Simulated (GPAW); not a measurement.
**AlN (P6_3mc): the Al K absorption edge**

Aim: the dependence of the Al K near-edge features of AlN (P6_3mc) on volume.

Main program and level: GPAW 26.7.0; X-ray absorption from dipole matrix elements to empty bands, plane-wave PAW PBE.

The database entry behind the starting cell differs from later determinations by our own check (inner coordinate u about 0.002 short), so it need not match the best structure at ambient conditions.

**1. The structure**

Symmetry: P6_3mc, No. 186, hexagonal system. Conventional cell: a = 3.113 Å, b = 3.113 Å, c = 4.981 Å, α = 90.00°, β = 90.00°, γ = 120.00°. Nearest to Al lie 4 N at 1.89 Å. Nearest to N lie 4 Al at 1.89 Å. Farther neighbours and most contacts between anions are not listed.

As a file:

```cif
data_structure
_symmetry_space_group_name_H-M 'P6_3mc'
_symmetry_Int_Tables_number 186
_cell_length_a 3.1130
_cell_length_b 3.1130
_cell_length_c 4.9810
_cell_angle_alpha 90.000
_cell_angle_beta 90.000
_cell_angle_gamma 120.000
_cell_volume 41.80
loop_
_atom_site_label
_atom_site_type_symbol
_atom_site_symmetry_multiplicity
_atom_site_Wyckoff_symbol
_atom_site_fract_x
_atom_site_fract_y
_atom_site_fract_z
_atom_site_occupancy
Al1 Al 2 b 0.66667 0.33333 0.50000 1
N1 N 2 b 0.66667 0.33333 0.88000 1
```

**2. The field without a hole**

The ground state comes first: it tells whether the system has a gap, which decides how the excited electron is treated.

scf.py

```python
import numpy as np
from ase import Atoms
from ase.parallel import parprint, paropen
from gpaw import GPAW, PW, FermiDirac, Mixer, MixerDif, setup_paths
from gpaw.test import gen
setup_paths.insert(0, '.')
gen('Al', name='nch1s', xcname='PBE', corehole=(1, 0, 0), write_xml=True)
from gpaw.mpi import world
world.barrier()

atoms = Atoms('Al2N2',
    cell=[[3.113, 0, 0],
     [-1.5565, 2.69593708, 0],
     [0, 0, 4.981]],
    scaled_positions=[[0.66666667, 0.33333333, 0.5],
     [0.33333333, 0.66666667, 0],
     [0.66666667, 0.33333333, 0.88],
     [0.33333333, 0.66666667, 0.38]],
    pbc=True)
atoms.calc = calc = GPAW(legacy_gpaw=True, mode=PW(500, force_complex_dtype=True), xc='PBE', setups={0: 'nch1s'},
    kpts={'size': (9, 9, 5), 'gamma': True}, occupations=FermiDirac(0.05),
    charge=0, mixer=Mixer(0.1, 5, 50), maxiter=150,
    convergence={'density': 0.0001, 'eigenstates': 1e-6}, txt='scf.txt')
energy = atoms.get_potential_energy() + calc.get_reference_energy()
ef = calc.get_fermi_level()
out = dict(energy=energy, fermi=ef, forces=atoms.get_forces().tolist())
parprint(f'all-electron energy {energy:.4f} eV, Fermi level {ef:.4f} eV')
ev = np.array([[calc.get_eigenvalues(k, s) for k in range(len(calc.get_ibz_k_points()))] for s in range(calc.get_number_of_spins())])
out['homo'], out['lumo'], out['counts'] = ev[ev < ef].max(), ev[ev > ef].min(), sorted(set((ev < ef).sum((0, 2)).tolist()))
out['filled'] = (ev[:, 0] < ef).sum(1).tolist()
import json
with paropen('out.json', 'w') as f:
    json.dump(out, f)
```

Run with:

```
$ OMP_NUM_THREADS=1 mpirun -n 4 gpaw python scf.py
```

Numbers of over 12 decimals in the logs are rounded to 6 here.

The log of the run:

```text
Input parameters:
  convergence: {density: 0.0001,
                eigenstates: 1e-06}
  kpts: {gamma: True,
         size: (9, 9, 5)}
  maxiter: 150
  mixer: {backend: pulay,
          beta: 0.1,
          method: separate,
          nmaxold: 5,
          weight: 50}
  mode: {ecut: 500.0,
         force_complex_dtype: True,
         name: pw}
  occupations: {fixmagmom: False,
                name: fermi-dirac,
                width: 0.05}
  setups: {0: nch1s}
  xc: PBE

Initialize ...

[... PAW data sets ...]

Reference energy: -16170.289753  # eV

Spin-paired calculation

[... convergence settings ...]
Symmetries present (total): 4
  [... symmetry matrices ...]

405 k-points: 9 x 9 x 5 Monkhorst-Pack grid
73 k-points in the irreducible part of the Brillouin zone
       k-points in crystal coordinates                weights
   0:     0.00000000    0.00000000    0.00000000          1/405
   1:     0.00000000    0.00000000    0.20000000          2/405
   2:     0.00000000    0.00000000    0.40000000          2/405
   3:     0.11111111    0.00000000   -0.40000000          6/405
   4:     0.11111111    0.00000000   -0.20000000          6/405
   5:     0.11111111    0.00000000    0.00000000          6/405
   6:     0.11111111    0.00000000    0.20000000          6/405
   7:     0.11111111    0.00000000    0.40000000          6/405
   8:     0.11111111    0.11111111    0.00000000          6/405
   9:     0.11111111    0.11111111    0.20000000          8/405
          ...
  72:     0.44444444    0.44444444    0.40000000          4/405

Wave functions: Plane wave expansion
  Cutoff energy: 500.000 eV
  Number of coefficients (min, max): 1050, 1087
  Pulay-stress correction: 0.000000 eV/Ang^3 (de/decut=0.000000)
  Using FFTW library
  Wavefunction extrapolation:
    Improved wavefunction reuse through dual PAW basis

Occupation numbers: Fermi-Dirac:
  width: 0.0500  # eV

Eigensolver
   Davidson(niter=2)

Densities:
  Coarse grid: 18*18*27 grid
  Fine grid: 36*36*54 grid
  Total Charge: 0.000000

Density mixing:
  Method: separate
  Backend: pulay
  Linear mixing parameter: 0.1
  old densities: 5
  Width of damping distribution: 1.1
  Damping of long wavelength oscillations: 50

[... Hamiltonian set-up ...]
Number of atoms: 4
Number of atomic orbitals: 16
Number of bands in calculation: 14
Number of valence electrons: 16
Bands to converge: occupied

... initialized

Initializing position-dependent things.

Density initialized from atomic densities
Creating initial wave functions:
  14 bands from LCAO basis set

           N

           Al
        N

        Al

Atomic positions and initial magnetic moments

Positions:
   0 Al     1.556500    0.898646    2.490500    ( 0.0000,  0.0000,  0.0000)
   1 Al    -0.000000    1.797291    0.000000    ( 0.0000,  0.0000,  0.0000)
   2 N      1.556500    0.898646    4.383280    ( 0.0000,  0.0000,  0.0000)
   3 N     -0.000000    1.797291    1.892780    ( 0.0000,  0.0000,  0.0000)

Unit cell:
           periodic     x           y           z      points  spacing
  1. axis:    yes    3.113000    0.000000    0.000000    18     0.1498
  2. axis:    yes   -1.556500    2.695937    0.000000    18     0.1498
  3. axis:    yes    0.000000    0.000000    4.981000    27     0.1845

  Lengths:   3.113000   3.113000   4.981000
  Angles:   90.000000  90.000000 120.000000

Effective grid spacing dv^(1/3) = 0.1684

iter:   1   -32.154206
iter:   2   -30.403638   -1.31  -0.56
iter:   3   -28.488007   -0.75  -0.67
iter:   4   -28.555750   -1.45  -1.07
iter:   5   -28.522440   -2.28  -1.42
iter:   6   -28.518391   -3.61  -2.17
iter:   7   -28.518106c  -4.39  -2.48
iter:   8   -28.517989c  -4.83  -2.91
iter:   9   -28.517981c  -6.80c -3.69
iter:  10   -28.517974c  -6.80c -3.81
iter:  11   -28.517975c  -7.13c -4.02c

Converged after 11 iterations.

Dipole moment: (0.000035, -0.000105, 1.572067) |e|*Ang

Energy contributions relative to reference atoms: (reference = -16170.289753)

Kinetic:        +27.922797
Potential:      -22.246243
External:        +0.000000
XC:             -34.060283
Entropy (-ST):   -0.000000
Local:           -0.134246
SIC:             +0.000000
--------------------------
Free energy:    -28.517975
Extrapolated:   -28.517975

Showing only first 2 kpts
 Kpt  Band  Eigenvalues  Occupancy
  0     6      5.99614    2.00000
  0     7      6.16420    2.00000
  0     8     10.29979    0.00000
  0     9     12.78013    0.00000

  1     6      5.90612    2.00000
  1     7      5.93709    2.00000
  1     8     10.98395    0.00000
  1     9     12.87025    0.00000

Fermi level: 7.30350

Gap: 4.136 eV
Transition (v -> c):
  (s=0, k=0, n=7, [0.00, 0.00, 0.00]) -> (s=0, k=0, n=8, [0.00, 0.00, 0.00])
No difference between direct/indirect transitions

Forces in eV/Ang:
  0 Al    0.00000    0.37162   -0.13381
  1 Al   -0.00000   -0.37885   -0.13371
  2 N     0.00000    0.01167    0.14731
  3 N     0.00000   -0.00930    0.12449
Scalar-relativistic atomic PBE calculation for Al (Aluminium, Z=13)
Core hole in 1s state (1s occupation: 2.0)
450 radial gridpoints.
|------------------------------------------------|
|------------------------------------------------|
[... the atom generator's iteration count ...]

Energy contributions:
-------------------------
Kinetic:     +243.092050
XC:           -18.430760
Potential:   -467.332630
-------------------------
Total:       -242.671339

state      eigenvalue         ekin         rmax
-----------------------------------------------
1s^2.0 :   -55.527259    79.629143        0.078
2s^2.0 :    -3.974690    10.786763        0.497
2p^6.0 :    -2.559317     9.907530        0.429
3s^2.0 :    -0.284901     1.088737        2.087
3p^1.0 :    -0.099662     0.637585        2.639
-----------------------------------------------
(units: Bohr and Hartree)

Generating PAW setup
Kinetic energy of the core from tauc = 240.725374
Cutoffs:
rc(s)=2.050
rc(p)=2.050
rc(d)=2.050
rc(vbar)=1.845
rc(comp)=2.050
rc(nct)=2.050

Kinetic energy of the core states: 240.276991
Charge: 0.0
Core electrons: 10.0
Valence electrons: 3.0
Pseudo-core charge: 0.382292
Shape function alpha=2.380
Pseudo-electron charge 3.476789
state    eigenvalue         norm
--------------------------------
3s(2) :    -0.284901     1.047805
*s    :     0.715099
3p(1) :    -0.099662     0.998886
*p    :     0.900338
*d    :     0.000000
--------------------------------

Diagonalizing with gridspacing h=0.050

state   all-electron     PAW
-------------------------------
3s:      -0.284901    -0.284982
3p:      -0.099662    -0.099717
*d:                    0.026616
*f:                    0.063447
-------------------------------
all-electron energy -16198.8077 eV, Fermi level 7.3035 eV
```

The job ended after 6 s (4 MPI ranks of AMD EPYC 9B45 (Zen 5), shared host; peak memory 0.18 GiB; 21 s of CPU time).

The mesh shows a gap of 4.14 eV, so the hole is first treated in a charged cell, without the excited electron.

**3. Reference energy of the supercell**

The photon energy needs a difference of total energies, so the cell and mesh of the coming hole run are first run without a hole.

scf.py, as its differences from that of step 2:

```diff
@@ -10,13 +10,25 @@
 
-atoms = Atoms('Al2N2',
-    cell=[[3.113, 0, 0],
-     [-1.5565, 2.69593708, 0],
-     [0, 0, 4.981]],
-    scaled_positions=[[0.66666667, 0.33333333, 0.5],
-     [0.33333333, 0.66666667, 0],
-     [0.66666667, 0.33333333, 0.88],
-     [0.33333333, 0.66666667, 0.38]],
+atoms = Atoms('Al8N8',
+    cell=[[-1.5565, -2.69593708, -4.981],
+     [1.5565, 2.69593708, -4.981],
+     [6.226, 0, 0]],
+    scaled_positions=[[0.58333333, 0.91666667, 0.16666667],
+     [0.08333333, 0.41666667, 0.16666667],
+     [0.58333333, 0.91666667, 0.66666667],
+     [0.08333333, 0.41666667, 0.66666667],
+     [0.66666667, 0.33333333, 0.83333333],
+     [0.16666667, 0.83333333, 0.83333333],
+     [0.66666667, 0.33333333, 0.33333333],
+     [0.16666667, 0.83333333, 0.33333333],
+     [0.39333333, 0.72666667, 0.16666667],
+     [0.89333333, 0.22666667, 0.16666667],
+     [0.39333333, 0.72666667, 0.66666667],
+     [0.89333333, 0.22666667, 0.66666667],
+     [0.47666667, 0.14333333, 0.83333333],
+     [0.97666667, 0.64333333, 0.83333333],
+     [0.47666667, 0.14333333, 0.33333333],
+     [0.97666667, 0.64333333, 0.33333333]],
     pbc=True)
 atoms.calc = calc = GPAW(legacy_gpaw=True, mode=PW(500, force_complex_dtype=True), xc='PBE', setups={0: 'nch1s'},
-    kpts={'size': (9, 9, 5), 'gamma': True}, occupations=FermiDirac(0.05),
+    kpts={'size': (4, 4, 4), 'gamma': True}, occupations=FermiDirac(0.02),
     charge=0, mixer=Mixer(0.1, 5, 50), maxiter=150,
```

The log of the run:

```text
Input parameters:
  convergence: {density: 0.0001,
                eigenstates: 1e-06}
  kpts: {gamma: True,
         size: (4, 4, 4)}
  maxiter: 150
  mixer: {backend: pulay,
          beta: 0.1,
          method: separate,
          nmaxold: 5,
          weight: 50}
  mode: {ecut: 500.0,
         force_complex_dtype: True,
         name: pw}
  occupations: {fixmagmom: False,
                name: fermi-dirac,
[...]
--------------------------------
3s(2) :    -0.284901     1.047805
*s    :     0.715099
3p(1) :    -0.099662     0.998886
*p    :     0.900338
*d    :     0.000000
--------------------------------

Diagonalizing with gridspacing h=0.050

state   all-electron     PAW
-------------------------------
3s:      -0.284901    -0.284982
3p:      -0.099662    -0.099717
*d:                    0.026616
*f:                    0.063447
-------------------------------
all-electron energy -64795.2347 eV, Fermi level 6.9433 eV
[key lines of the parts left out:]
Converged after 13 iterations.
Dipole moment: (2.765038, 4.789138, -13.236538) |e|*Ang
Free energy:   -114.076329
Fermi level: 6.94332
```

The job ended after 20 s (4 MPI ranks; peak memory 0.32 GiB; 79 s of CPU time).

Reference energy: -64795.235 eV with the cores included.

(Continued in part 2 of 4.)

[Banner, clock and machine lines of the logs are left out without a mark of their own.]

[Logs are printed without paths, hosts, clocks, repeated set-up lines and the standing remarks that a program may print on its own settings, such as how far it seeks lower states.]

[Hosts, paths, dates, database ids (printed as entryN), source tags and the programs' standing remarks are cut or masked in the printed files.]

[Lists of maxima count a maximum above −3 eV only where it reaches 4 % of the highest in the window and stands out from its surroundings by 2 % of it (1.5 % where it reaches 55 %); shoulders and weaker maxima are passed over, and of the rest the first, up to two pre-edge ones and the few strongest are named.]
